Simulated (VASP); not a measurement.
# BN: gap renormalisation by q mesh

BN, F-43m (no. 216), 2 atoms in the cell. LDA, electron-phonon self-energy by perturbation theory (Fan-Migdal and Debye-Waller); PAW potentials N, B (LDA set).

Variation: series of q meshes; Supercell: 3 × 3 × 3.

## Input

INCAR.step1:
```
SYSTEM = BN
PREC     = Accurate       ! precision mode
ENCUT    = 520            ! plane-wave cutoff, eV
EDIFF    = 1E-8           ! SCF threshold, eV
LREAL    = .False.        ! projectors in reciprocal space
LASPH    = .True.         ! aspherical terms in the spheres
LWAVE    = .False.        ! write WAVECAR
LCHARG   = .False.        ! write CHGCAR
ALGO     = Normal         ! electronic algorithm
NELM     = 100            ! most SCF steps
ISMEAR   = 0              ! smearing method
SIGMA    = 0.01           ! smearing width, eV
EFERMI   = MIDGAP       
GGA      = CA             ! functional
IBRION   = 2              ! ionic algorithm
ISIF     = 3              ! what is computed and relaxed
NSW      = 60             ! ionic steps
EDIFFG   = -0.001         ! ionic threshold
```

INCAR.step2, as INCAR.step1 but for:
```
- IBRION = 2
- ISIF = 3
- NSW = 60
- EDIFFG = -0.001
+ LEPSILON = .True.
```

INCAR.step3:
```
SYSTEM = BN
PREC     = Accurate       ! precision mode
ENCUT    = 520            ! plane-wave cutoff, eV
EDIFF    = 1E-6           ! SCF threshold, eV
LREAL    = .False.        ! projectors in reciprocal space
LASPH    = .True.         ! aspherical terms in the spheres
LWAVE    = .False.        ! write WAVECAR
LCHARG   = .False.        ! write CHGCAR
ALGO     = Normal         ! electronic algorithm
NELM     = 100            ! most SCF steps
ISMEAR   = 0              ! smearing method
SIGMA    = 0.01           ! smearing width, eV
EFERMI   = MIDGAP       
GGA      = CA             ! functional
IBRION   = 6              ! ionic algorithm
NFREE    = 2            
POTIM    = 0.015          ! step
NSW      = 1              ! ionic steps
ELPH_POT_GENERATE= .True.       
ELPH_POT_LATTICE= 0.0000000000 1.7917274810 1.7917274810 1.7917274810 0.0000000000 1.7917274810 1.7917274810 1.7917274810 0.0000000000
PHON_DIELECTRIC= 4.56590 0.00000 0.00000 0.00000 4.56590 0.00000 0.00000 0.00000 4.56590
PHON_BORN_CHARGES= -1.87382 0.00000 0.00000 0.00000 -1.87382 0.00000 0.00000 0.00000 -1.87382 1.87382 0.00000 0.00000 0.00000 1.87382 0.00000 0.00000 0.00000 1.87382
KPAR     = 4             
```

INCAR.step4:
```
SYSTEM = BN
PREC = Accurate
ENCUT = 520
EDIFF = 1E-8
LREAL = .False.
LASPH = .True.
LWAVE = .False.
LCHARG = .False.
ALGO = Normal
NELM = 100
ISMEAR = 0
SIGMA = 0.01
EFERMI = MIDGAP
GGA = CA
ELPH_MODE = RENORM
ELPH_IGNORE_IMAG_PHONONS = .True.
ELPH_SELFEN_TEMPS = 0
ELPH_SELFEN_DELTA = 0.01
KPAR = 8
ELPH_NBANDS = -2
```

KPOINTS.step1:
```
k-points
0
Gamma
  14 14 14
```

KPOINTS.step2:
```
k-points
0
Gamma
  16 16 16
```

KPOINTS.step3:
```
Automatic mesh
0
Gamma
  3 3 3
  0 0 0
```

KPOINTS.step4:
```
k-points
0
Gamma
  9 9 9
```

KPOINTS_ELPH.step4:
```
Automatic mesh
0
Gamma
  6 6 6
  0 0 0
```

KPOINTS_ELPH.step5:
```
Automatic mesh
0
Gamma
  7 7 7
  0 0 0
```

KPOINTS_ELPH.step6:
```
Automatic mesh
0
Gamma
  9 9 9
  0 0 0
```

KPOINTS_ELPH.step7:
```
Automatic mesh
0
Gamma
  12 12 12
  0 0 0
```

POSCAR.step1:
```
BN
1.0
    0.0000000000      1.8130010000      1.8130010000
    1.8130010000      0.0000000000      1.8130010000
    1.8130010000      1.8130010000      0.0000000000
N B
1 1
Direct
    0.2500000000      0.2500000000      0.2500000000
    0.0000000000      0.0000000000      0.0000000000
```

POSCAR.step2:
```
N  B
 1.0000000000000000
     0.0000000000000000    1.7917274809687569    1.7917274809687569
     1.7917274809687569    0.0000000000000000    1.7917274809687569
     1.7917274809687569    1.7917274809687569    0.0000000000000000
 N   B
   1   1
Direct
  0.2500000000000000  0.2500000000000000  0.2500000000000000
  0.0000000000000001  1.0000000000000002  0.9999999999999999
```

POSCAR.step3:
```
N  B
 1.0000000000000000
     0.0000000000000000    5.3751824429062705    5.3751824429062705
     5.3751824429062705    0.0000000000000000    5.3751824429062705
     5.3751824429062705    5.3751824429062705    0.0000000000000000
 N   B
  27  27
Direct
  0.0833333333333333  0.0833333333333333  0.0833333333333333
  0.0833333333333333  0.0833333333333333  0.4166666666666667
  0.0833333333333333  0.0833333333333333  0.7499999999999999
  0.0833333333333333  0.4166666666666667  0.0833333333333333
  0.0833333333333334  0.4166666666666666  0.4166666666666666
  0.0833333333333333  0.4166666666666667  0.7499999999999999
  0.0833333333333333  0.7499999999999999  0.0833333333333333
  0.0833333333333332  0.7499999999999999  0.4166666666666667
  0.0833333333333333  0.7499999999999999  0.7499999999999999
  0.4166666666666667  0.0833333333333333  0.0833333333333333
  0.4166666666666666  0.0833333333333334  0.4166666666666666
  0.4166666666666667  0.0833333333333333  0.7499999999999999
  0.4166666666666666  0.4166666666666666  0.0833333333333334
  0.4166666666666666  0.4166666666666666  0.4166666666666666
  0.4166666666666667  0.4166666666666667  0.7499999999999999
  0.4166666666666667  0.7499999999999999  0.0833333333333333
  0.4166666666666664  0.7499999999999999  0.4166666666666667
  0.4166666666666667  0.7499999999999999  0.7499999999999999
  0.7499999999999999  0.0833333333333333  0.0833333333333333
  0.7499999999999999  0.0833333333333332  0.4166666666666667
  0.7499999999999999  0.0833333333333333  0.7499999999999999
  0.7499999999999999  0.4166666666666667  0.0833333333333333
  0.7499999999999999  0.4166666666666664  0.4166666666666667
  0.7499999999999999  0.4166666666666667  0.7499999999999999
  0.7499999999999999  0.7499999999999999  0.0833333333333333
  0.7499999999999999  0.7499999999999999  0.4166666666666667
  0.7499999999999999  0.7499999999999999  0.7499999999999999
  0.0000000000000000  0.3333333333333334  0.3333333333333333
  0.0000000000000000  0.3333333333333334  0.6666666666666666
 -0.0000000000000000  0.3333333333333332  0.0000000000000001
 -0.0000000000000000  0.6666666666666666  0.3333333333333334
  0.0000000000000000  0.6666666666666666  0.6666666666666666
 -0.0000000000000000  0.6666666666666667  0.0000000000000001
  0.0000000000000001  0.0000000000000000  0.3333333333333332
  0.0000000000000000  0.0000000000000003  0.6666666666666666
  0.0000000000000002  0.0000000000000003 -0.0000000000000002
  0.3333333333333333  0.3333333333333334  0.3333333333333333
  0.3333333333333334  0.3333333333333334  0.6666666666666666
  0.3333333333333334  0.3333333333333332  0.0000000000000001
  0.3333333333333331  0.6666666666666666  0.3333333333333334
  0.3333333333333334  0.6666666666666666  0.6666666666666666
  0.3333333333333333  0.6666666666666666  0.0000000000000002
  0.3333333333333333  0.0000000000000001  0.3333333333333333
  0.3333333333333334  0.0000000000000004  0.6666666666666665
  0.3333333333333334  0.0000000000000001  0.0000000000000001
  0.6666666666666666  0.3333333333333333  0.3333333333333334
  0.6666666666666669  0.3333333333333334  0.6666666666666665
  0.6666666666666666  0.3333333333333334 -0.0000000000000002
  0.6666666666666666  0.6666666666666666  0.3333333333333334
  0.6666666666666669  0.6666666666666666  0.6666666666666664
  0.6666666666666664  0.6666666666666667  0.0000000000000001
  0.6666666666666666 -0.0000000000000002  0.3333333333333334
  0.6666666666666665  0.0000000000000001  0.6666666666666669
  0.6666666666666666  0.0000000000000003 -0.0000000000000001
```

Commands (each step's output is kept before the next begins):
```
cat potpaw_LDA.64/N/POTCAR potpaw_LDA.64/B/POTCAR > POTCAR
cp INCAR.step1 INCAR
cp KPOINTS.step1 KPOINTS
cp POSCAR.step1 POSCAR
mpirun -np 8 vasp_std > vasp.out
cp CONTCAR POSCAR
cp INCAR.step2 INCAR
cp KPOINTS.step2 KPOINTS
cp POSCAR.step2 POSCAR
mpirun -np 8 vasp_std > vasp.out
cp INCAR.step3 INCAR
cp KPOINTS.step3 KPOINTS
cp POSCAR.step3 POSCAR
mpirun -np 8 vasp_std > vasp.out
cp CONTCAR_ELPH POSCAR
cp INCAR.step4 INCAR
cp KPOINTS.step4 KPOINTS
cp KPOINTS_ELPH.step4 KPOINTS_ELPH
mpirun -np 8 vasp_std > vasp.out
cp CONTCAR_ELPH POSCAR
cp KPOINTS_ELPH.step5 KPOINTS_ELPH
mpirun -np 8 vasp_std > vasp.out
cp CONTCAR_ELPH POSCAR
cp KPOINTS_ELPH.step6 KPOINTS_ELPH
mpirun -np 8 vasp_std > vasp.out
cp CONTCAR_ELPH POSCAR
cp KPOINTS_ELPH.step7 KPOINTS_ELPH
mpirun -np 8 vasp_std > vasp.out
```

## Result

- Zero-point change of the fundamental gap on the finest mesh (meV): -320

Zero-point change of the gap by mesh:

| mesh | fundamental (meV) | gap on the mesh, without the coupling (eV) |
|---|---|---|
| 6x6x6 | -309.2 | 4.374 |
| 7x7x7 | -332.3 | 4.636 |
| 9x9x9 | -323.1 | 4.534 |
| 12x12x12 | -319.6 | 4.374 |

Limits: In a polar crystal the result changes slowly with the q mesh; points of the mesh where the interpolated phonons come out imaginary (near Gamma, with a small supercell) are skipped; the gap is that between points of the mesh, which can miss the true band edges, and the mesh isn't shown to be converged.

VASP 6.6.1 took 581 s on 8 cores (AMD EPYC 9R45 (Zen 5)), a shared host.
